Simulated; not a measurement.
**ZnBr2: the cell at several levels of theory**

An exercise on one series of results from a longer session: the logs are not shown, and one member is left open.

Program: an electronic-structure code. PAW datasets, plane waves, zero pressure. The cell comes from a prototype generator: it can be a known phase or a hypothetical one. Spin polarisation is off.

## The cell

The sheet's in-plane cell has a = 3.128 Å, b = 3.128 Å (γ = 120.0°), and its outermost atoms lie 3.05 Å apart along the normal. Near Zn stand 6 Br at 2.37 Å; near Br stand 3 Zn at 2.37 Å.

The structure in full:

```
CELL_PARAMETERS angstrom
3.12832 0.00000 0.00000
-1.56416 2.70921 0.00000
0.00000 0.00000 18.00000
ATOMIC_POSITIONS crystal
Zn 0.33333 0.66667 0.50000
Br 0.66667 0.33333 0.58485
Br 0.66667 0.33333 0.41515
```
The sheet repeats along a and b alone.

The first run:

input.yaml

```yaml
crystal:
  lattice:
    - [3.12832369, 0.0, 0.0]
    - [-1.564161845, 2.7092077868, 0.0]
    - [0.0, 0.0, 18.0]
  atoms:
    - { symbol: Zn, position: [0.3333333333, 0.6666666667, 0.5] }
    - { symbol: Br, position: [0.6666666667, 0.3333333333, 0.5848451744] }
    - { symbol: Br, position: [0.6666666667, 0.3333333333, 0.4151548256] }
  periodic: [true, true, false]
kpoints:
  mp_grid: { grid: [12, 12, 1] }
hamiltonian:
  xc: pbe
scf:
  occupations: { method: fermi_dirac, width: 0.02 }
relax:
  f_tol: 0.005
  cell: {}
output:
  write_density: true
  write_potential: true
  elf: true
  volumetric_format: npy
```

Command:

```
$ dft run input.yaml --threads 4 --pin off --max-ram 5529MiB --backend cpu --events-out ev --progress --plain --runs-dir out
```

Among the steps run: PBE: cell and atoms; Relaxation with r2SCAN; Relaxation with PBEsol; LDA: cell and atoms; HSE06: cell and atoms.

One table of the session follows, with a row left open; its other results are not shown here.

```
 level  a (Å)  area (Å²/atom)
   PBE  3.693           3.937
r2SCAN      ?               ?
PBEsol  3.613           3.767
   LDA  3.562           3.662
 HSE06  3.666           3.879
```

Estimate the missing values for r2SCAN.

As computed: a (Å): 3.652; area (Å²/atom): 3.849. In the column «a (Å)» it lies between PBEsol (3.613) and HSE06 (3.666).

In words: From the start to the first minimum the area moved by +39.4 %. LDA gives the smallest cell and PBE the largest; they differ by 7.5 % in area, a mean of 3.7 % in length. The meshes differ: PBE 12×12×1, r2SCAN 12×12×1, PBEsol 12×12×1, LDA 12×12×1, HSE06 6×6×1.

To keep in mind: Warnings in the runs' records: slab cell height set, xc potential rough in thin density.

Wall time of the runs with 3 atoms in the input: LDA relaxation, 22 s; PBEsol relaxation, 22 s; PBE relaxation, 50 s; r2SCAN relaxation, 58 s; HSE06 relaxation, 7.2 min. They ran on 4 threads of Arm Neoverse N1. This isn't a like-for-like benchmark. The hosts were shared, so the times are rough. The program was a development build.
